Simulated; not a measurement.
The calculation used an electronic-structure code, DFT PBE, scalar-relativistic, plane waves, PAW. All cells share a 420 eV cutoff and Γ-centred k meshes spaced at most about 0.3 Å⁻¹ (about 0.25 or finer for metals, 2π included). No spin polarisation.

All energies are static (0 K, no zero-point motion).

Problem. Which of these relaxed structures of Zn2SbO4 is the lowest in energy?
A.

```xyz
7
Lattice="5.1244 0.0000 0.0000 0.0000 3.4852 0.0000 -2.1573 0.0000 5.1287" Properties=species:S:1:pos:R:3 pbc="T T T"
Zn    2.7304    0.0000    4.6615
Zn    2.8383    1.7426    0.7664
Sb    0.0021    1.7426    2.7304
O    -0.6446    0.0000    3.7050
O     1.6303    1.7426    3.9136
O     3.7504    0.0000    1.1321
O     0.9193    1.7426    0.9902
```

B.

```xyz
14
Lattice="0.0000 4.4267 4.4267 4.4267 0.0000 4.4267 4.4267 4.4267 0.0000" Properties=species:S:1:pos:R:3 pbc="T T T"
Zn    3.3200    3.3200    1.1067
Zn    1.1067    1.1067    1.1067
Zn    1.1067    3.3200    3.3200
Zn    3.3200    1.1067    3.3200
Sb    4.4267    4.4267    4.4267
Sb    6.6400    6.6400    6.6400
O     5.6072    3.2462    5.6072
O     3.2462    5.6072    5.6072
O     5.6072    5.6072    3.2462
O     3.2462    3.2462    3.2462
O     7.8206    5.4595    5.4595
O     5.4595    7.8206    5.4595
O     5.4595    5.4595    7.8206
O     7.8206    7.8206    7.8206
```

C.

```xyz
7
Lattice="3.8759 0.0000 0.0000 0.0000 3.8759 0.0000 0.0000 0.0000 7.0127" Properties=species:S:1:pos:R:3 pbc="T T T"
Zn    1.9379    0.0000    2.9317
Zn    0.0000    1.9379    4.0809
Sb    1.9379    1.9379    0.0000
O     1.9379    0.0000    0.8144
O     0.0000    1.9379    6.1983
O     1.9379    1.9379    3.5063
O     0.0000    0.0000    3.5063
```

Solution. B. The next of these, A, lies 112 meV/atom higher. Forms: B spinel type, Fd-3m; A Pm; C P-4m2. Counting O atoms around Sb and Zn (those within 1.25 times the shortest such distance or 1.15 times the sum of covalent radii, 1.27 where that leaves under three; a plus sign parts nearer from farther groups; a slash parts the counts of unlike sites): B has Zn 6, Sb 4; A has Zn 2+2/3+1, Sb 4; C has Zn 5, Sb 4. All come from invented guesses. The lowest form computed isn't among them: it has space group Pbam (No. 55), 12.6 Å³/atom and lies 32 meV/atom below the best shown.

Spin–orbit coupling, which can matter for Sb, is left out. In Pm, P-4m2 an odd number of electrons in the primitive cell allows no gap without spin; a larger cell or a magnetic state could open one. A magnetic state wasn't ruled out in cells without spin, among them Pm, P-4m2. Cells relaxed within their symmetry can be saddle points. Some structure types and database cells were kept out of the candidates from the start, so a known form may be missing.
